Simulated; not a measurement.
All numbers below come from DFT PBE, scalar-relativistic, plane waves, PAW, and for the lanthanide a 4f-in-core norm-conserving potential. Each cell gets a short relaxation within its symmetry: 660 eV, a coarse mesh through Γ, smearing of 0.2 eV, at most 16 steps to 0.08 eV/Å and 0.8 GPa. No spin polarisation. Energies are free energies per atom, good to about 0.1 eV/atom between metallic cells, end volumes are rough, and groups of ends are read at 0.1 Å.

These relaxed cells of Cs3Pr both derive from the hcp lattice, more or less distorted, and differ in how Cs and Pr are arranged on its sites.

Cell 1.

Space group P6_3/mmc (No. 194). a = 9.373 Å, b = 9.373 Å, c = 7.713 Å, α = 90.00°, β = 90.00°, γ = 120.00°
```json
{"atom": "Cs", "site": "6h", "symmetry": "mm2", "x": "0.1718", "y": "0.3436", "z": "0.2500"}
{"atom": "Pr", "site": "2d", "symmetry": "-6m2", "x": "0.3333", "y": "0.6667", "z": "0.7500"}
```

Cell 2.

Space group P-6m2 (No. 187). a = 4.484 Å, b = 4.484 Å, c = 16.550 Å, α = 90.00°, β = 90.00°, γ = 120.00°
```csv
atom,site,symmetry,x,y,z
Cs,1a,-6m2,0.0000,0.0000,0.0000
Cs,2i,3m.,0.6667,0.3333,0.7187
Pr,1b,-6m2,0.0000,0.0000,0.5000
```

Task: Which ordering is lower in energy, and by how much?

Result: Cell 2 (P-6m2) is lower; cell 1 (P6_3/mmc) lies about 0.16 eV/atom higher. Cell 2, 72.0 Å³/atom: around Cs on a site of symmetry -6m2 lie 6 Cs at 4.48 Å and 6 Cs at 5.33 Å; Cs on a site of symmetry 3m is surrounded by 3 Pr at 4.45 Å, 6 Cs at 4.48 Å and 3 Cs at 5.33 Å; around Pr lie 6 Cs at 4.45 Å and 6 Pr at 4.48 Å. Cell 1, 73.4 Å³/atom: around Cs lie 8 Cs at 4.54–4.83 Å and 4 Pr at 4.66–4.69 Å; Pr has 12 Cs at 4.66–4.69 Å.

Cells relaxed within their symmetry can be saddle points. Other orderings may lie lower.

The lanthanide is trivalent by construction, without f bands, f moments or other valences.

Of two of the runs behind this (PBE cell relaxation; inputs of 4 to 8 atoms), the shorter took 70 s of wall time and the longer 86 s, on one thread of Arm Neoverse V2. Launch command: `dft run input.yaml --threads 1 --pin off --max-ram 2816MiB --backend cpu --events-out ev --progress --plain --runs-dir out`. The hosts were shared, and the program was a development build.
